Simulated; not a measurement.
# V started on a Si site in 4H-SiC, 96 atoms, charge 0

Theory: DFT, PBEsol, PAW, plane waves.

Command:

```sh
dft run in.yaml --threads 8 --pin off --max-ram 118750MiB --runs-dir r --events-out ev --progress --plain --backend cuda --devices 0, --max-vram 170GiB
```

The input less its lattice and atoms (starting moments on atoms near the defect: 3 μB in all):

```yaml
crystal:
  symmetry: { detect: false }
kpoints:
  mp_grid: { grid: [1, 1, 1], shift: [0.25, 0.25, 0.25] }
hamiltonian:
  xc: pbesol
magnetization:
  spin_polarized: true
scf:
  occupations: { method: fermi_dirac, width: 0.01 }
relax:
  f_tol: 0.03
  max_steps: 80
  escape_saddle: false
  adjacent_minimum: "off"
output:
  forces: true
  eigenvalues: true
  populations: true
```

Start:

```
Si V C
1.0
     9.23420    0.00000    0.00000
     0.00000   10.66274    0.00000
     0.00000    0.00000   10.07595
Si V C
47 1 48
Direct
  0.00031 0.00041 0.50146
  0.33382 0.00357 0.49878
  0.16491 0.25054 0.49945
  0.99900 0.49970 0.50045
  0.66946 0.99951 0.50055
  0.49759 0.24962 0.50288
  0.16316 0.74853 0.49806
  0.83481 0.25061 0.50135
  0.66732 0.50129 0.49862
  0.50043 0.74907 0.49957
  0.83596 0.75035 0.49688
  0.99926 0.16410 0.25258
  0.33391 0.16715 0.25044
  0.16509 0.41682 0.25044
  0.00108 0.66571 0.24996
  0.66895 0.16638 0.24669
  0.50184 0.41433 0.25021
  0.33498 0.66620 0.25285
  0.16590 0.91402 0.24995
  0.83388 0.41869 0.24999
  0.66399 0.66808 0.24955
  0.50219 0.91291 0.24876
  0.83974 0.91827 0.24995
  0.16352 0.08488 0.75476
  0.00027 0.33350 0.74615
  0.50038 0.08429 0.74686
  0.33272 0.33147 0.74984
  0.16807 0.58425 0.75252
  0.00064 0.83312 0.75237
  0.83500 0.08547 0.74873
  0.66923 0.33380 0.75018
  0.49774 0.58266 0.74761
  0.33172 0.83284 0.74612
  0.83204 0.58094 0.74855
  0.66716 0.83456 0.74703
  0.99984 0.99820 0.00049
  0.33403 0.00109 0.99599
  0.16944 0.25466 0.00194
  0.00316 0.50030 0.00021
  0.66580 0.00357 0.99999
  0.49861 0.24639 0.00486
  0.33504 0.49885 0.99987
  0.16628 0.75236 0.00106
  0.83128 0.24930 0.00082
  0.66151 0.50161 0.00040
  0.50325 0.74912 0.00364
  0.83452 0.75353 0.99921
  0.33709 0.50052 0.50360
  0.00004 0.00243 0.18771
  0.33066 0.99880 0.19093
  0.16795 0.25061 0.18460
  0.99902 0.49907 0.18735
  0.66482 0.99762 0.18651
  0.50321 0.24728 0.18451
  0.33199 0.49851 0.18330
  0.16266 0.74787 0.18816
  0.83338 0.25145 0.18646
  0.66523 0.50220 0.18817
  0.49885 0.74972 0.18874
  0.83128 0.74714 0.18784
  0.00116 0.99796 0.68642
  0.33674 0.99864 0.68794
  0.16705 0.24812 0.68946
  0.99941 0.49564 0.68857
  0.67114 0.99818 0.68787
  0.50177 0.25282 0.68805
  0.33355 0.50005 0.68423
  0.16514 0.74971 0.68811
  0.83613 0.25048 0.68883
  0.66638 0.49726 0.68652
  0.50065 0.75015 0.68554
  0.83138 0.74893 0.68310
  0.99844 0.16630 0.44084
  0.33413 0.16666 0.43690
  0.16875 0.41489 0.43634
  0.00317 0.66545 0.43601
  0.66593 0.16588 0.43599
  0.49859 0.41734 0.43590
  0.33729 0.66618 0.43701
  0.16783 0.91787 0.43667
  0.84037 0.41893 0.43548
  0.66656 0.66563 0.43867
  0.50138 0.91470 0.43911
  0.83508 0.91417 0.43920
  0.16498 0.08502 0.93976
  0.99939 0.33330 0.94138
  0.50157 0.08223 0.93467
  0.33430 0.33502 0.93539
  0.16942 0.58261 0.93841
  0.00207 0.83147 0.93380
  0.83832 0.08470 0.93820
  0.66523 0.33213 0.93920
  0.49914 0.58165 0.93867
  0.33642 0.83390 0.93544
  0.83258 0.58279 0.93792
  0.66562 0.83010 0.93798
```

Steps:

```csv
step,energy less the first (eV),largest force component (eV/Å)
start,0.000,3.037
1,-1.320,1.430
2,-1.748,0.356
3,-1.756,0.064
4,-1.757,0.015
```

End:

```xyz
96
Lattice="9.2342 0.0000 0.0000 0.0000 10.6627 0.0000 0.0000 0.0000 10.0759" Properties=species:S:1:pos:R:3 pbc="T T T"
Si    9.2308   10.6578    5.0390
Si    3.0820   10.6572    5.0372
Si    1.5367    2.6440    5.0397
Si    0.0011    5.3304    5.0405
Si    6.1695   10.6591    5.0391
Si    4.6289    2.6405    5.0398
Si    1.5279    8.0112    5.0427
Si    7.7005    2.6643    5.0355
Si    6.1616    5.3271    5.0395
Si    4.6362    8.0109    5.0429
Si    7.6982    7.9904    5.0369
Si    0.0021    1.7716    2.5182
Si    3.0814    1.7725    2.5165
Si    1.5293    4.4313    2.5028
Si    0.0029    7.1050    2.5174
Si    6.1616    1.7727    2.5190
Si    4.6353    4.4297    2.5049
Si    3.0819    7.1181    2.5138
Si    1.5406    9.7732    2.5211
Si    7.6997    4.4413    2.5184
Si    6.1594    7.1046    2.5177
Si    4.6229    9.7739    2.5214
Si    7.6985    9.7696    2.5190
Si    1.5420    0.8840    7.5570
Si    0.0036    3.5527    7.5545
Si    4.6213    0.8835    7.5578
Si    3.0816    3.5544    7.5478
Si    1.5386    6.2207    7.5570
Si    0.0007    8.8859    7.5598
Si    7.6989    0.8893    7.5579
Si    6.1595    3.5521    7.5552
Si    4.6281    6.2225    7.5594
Si    3.0817    8.8837    7.5580
Si    7.6986    6.2180    7.5555
Si    6.1627    8.8867    7.5599
Si    0.0025   10.6607   10.0754
Si    3.0817   10.6585   10.0758
Si    1.5421    2.6604   10.0690
Si    0.0014    5.3309   10.0701
Si    6.1610   10.6613    0.0001
Si    4.6212    2.6604   10.0689
Si    3.0828    5.3321   10.0712
Si    1.5408    7.9966   10.0749
Si    7.6990    2.6649   10.0745
Si    6.1629    5.3310   10.0722
Si    4.6235    7.9972   10.0757
Si    7.6984    7.9946   10.0758
V     3.0889    5.3387    4.9758
C     0.0025   10.6588    1.8867
C     3.0821   10.6580    1.8885
C     1.5423    2.6558    1.8793
C     9.2342    5.3313    1.8790
C     6.1619   10.6597    1.8875
C     4.6219    2.6556    1.8792
C     3.0829    5.3281    1.8983
C     1.5402    7.9965    1.8874
C     7.6995    2.6642    1.8877
C     6.1655    5.3308    1.8817
C     4.6239    7.9971    1.8878
C     7.6987    7.9932    1.8876
C     0.0003   10.6609    6.9274
C     3.0810   10.6591    6.9258
C     1.5413    2.6611    6.9265
C     0.0025    5.3289    6.9259
C     6.1621   10.6616    6.9272
C     4.6207    2.6600    6.9274
C     3.0846    5.3432    6.9574
C     1.5380    7.9990    6.9295
C     7.6982    2.6650    6.9243
C     6.1605    5.3288    6.9259
C     4.6248    8.0003    6.9301
C     7.6981    7.9943    6.9257
C     9.2297    1.7610    4.4120
C     3.0811    1.7673    4.4117
C     1.4867    4.3920    4.3783
C     0.0025    7.1042    4.4118
C     6.1704    1.7642    4.4123
C     4.6863    4.3831    4.3795
C     3.0803    7.1974    4.3975
C     1.5345    9.7826    4.4150
C     7.7002    4.4432    4.4136
C     6.1585    7.1027    4.4124
C     4.6309    9.7844    4.4151
C     7.6991    9.7623    4.4133
C     1.5428    0.8829    9.4496
C     0.0038    3.5526    9.4482
C     4.6209    0.8828    9.4500
C     3.0819    3.5518    9.4493
C     1.5400    6.2215    9.4553
C     0.0016    8.8845    9.4524
C     7.6990    0.8883    9.4516
C     6.1600    3.5529    9.4490
C     4.6265    6.2223    9.4577
C     3.0820    8.8821    9.4518
C     7.6990    6.2196    9.4466
C     6.1621    8.8855    9.4525
```

The run converged.

Time: 6.5 s of wall time on one NVIDIA GB200 with 8 processor threads, on a host shared with other runs; peak host memory 2 GiB.

(1) How much energy did the relaxation gain, and which atom moved most?

The moment started at 3 μB and ended at 1.0 μB; no other spin state is shown. The one k point has no symmetry partners, which can distort the end along one axis.

Answers

(1) 1.76 eV in 4 steps, from a start with small random displacements; atom 78 (C) moved 0.11 Å, the median atom 0.03 Å (drift of the whole cell removed).
